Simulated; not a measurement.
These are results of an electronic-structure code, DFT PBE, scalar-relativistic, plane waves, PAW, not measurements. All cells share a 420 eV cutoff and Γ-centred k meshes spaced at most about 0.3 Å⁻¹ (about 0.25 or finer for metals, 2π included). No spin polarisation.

All energies are static (0 K, no zero-point motion).

Compare these two cells of InGaTe3, each relaxed at this level.

A.

```yaml
crystal:
  lattice:
    - [6.33267, 0.00000, 0.00000]
    - [-3.16634, 5.48425, 0.00000]
    - [0.00000, 0.00000, 5.52953]
  atoms:
    - { symbol: In, position: [0.00000, 0.00000, 0.00000] }
    - { symbol: Ga, position: [0.00000, 0.00000, 0.50000] }
    - { symbol: Te, position: [0.50000, 0.00000, 0.50000] }
    - { symbol: Te, position: [0.00000, 0.50000, 0.50000] }
    - { symbol: Te, position: [0.50000, 0.50000, 0.50000] }
```

B.

```yaml
crystal:
  lattice:
    - [5.37431, 0.00000, 0.00000]
    - [-2.68716, 4.65429, 0.00000]
    - [0.00000, 0.00000, 8.86933]
  atoms:
    - { symbol: In, position: [0.00000, 0.00000, 0.46300] }
    - { symbol: Ga, position: [0.00000, 0.00000, 0.15793] }
    - { symbol: Te, position: [0.33333, 0.66667, 0.57309] }
    - { symbol: Te, position: [0.66667, 0.33333, 0.57309] }
    - { symbol: Te, position: [0.00000, 0.00000, 0.88775] }
```

Question: Which is lower in energy, and by how much?

Answer: A is lower, by 96 meV/atom. A has space group P6/mmm (No. 191), 38.4 Å³/atom and no gap on its mesh; B has space group P6mm (No. 183), 44.4 Å³/atom and no gap. Counting Te atoms around Ga and In (those within 1.25 times the shortest such distance or 1.15 times the sum of covalent radii; a plus sign parts nearer from farther groups; the shortest distance is added where it is long for a bond), A has In 12 from 4.2 Å, Ga 6 from 3.2 Å and B has In 6+1, Ga 1. The denser one is the lower, and pressure would at first widen the difference. Even the lower one lies +0.21 eV/atom against the reference forms of the elements (uncorrected), so neither is stable at this level. In A, In has 2 Ga at 2.76 Å; around Ga lie 2 In at 2.76 Å and 6 Te at 3.17 Å; Te is surrounded by 4 Te at 3.17 Å and 2 Ga at 3.17 Å. In B, In has 1 Ga at 2.71 Å, 6 Te at 3.25 Å and 1 Te at 3.77 Å; Ga has 1 Te at 2.40 Å and 1 In at 2.71 Å; Te on a site of symmetry 3m has 3 Te at 3.10 Å and 3 In at 3.25 Å; 1 more site not described. Both come from invented guesses. The lowest form computed isn't among them: it has space group R-3m (No. 166), 38.0 Å³/atom and lies 96 meV/atom below the best shown.

Spin–orbit coupling, which can matter for Te, is left out. Cells relaxed within their symmetry can be saddle points. Some candidate types were left out of the draw beforehand, so a known form may be missing.
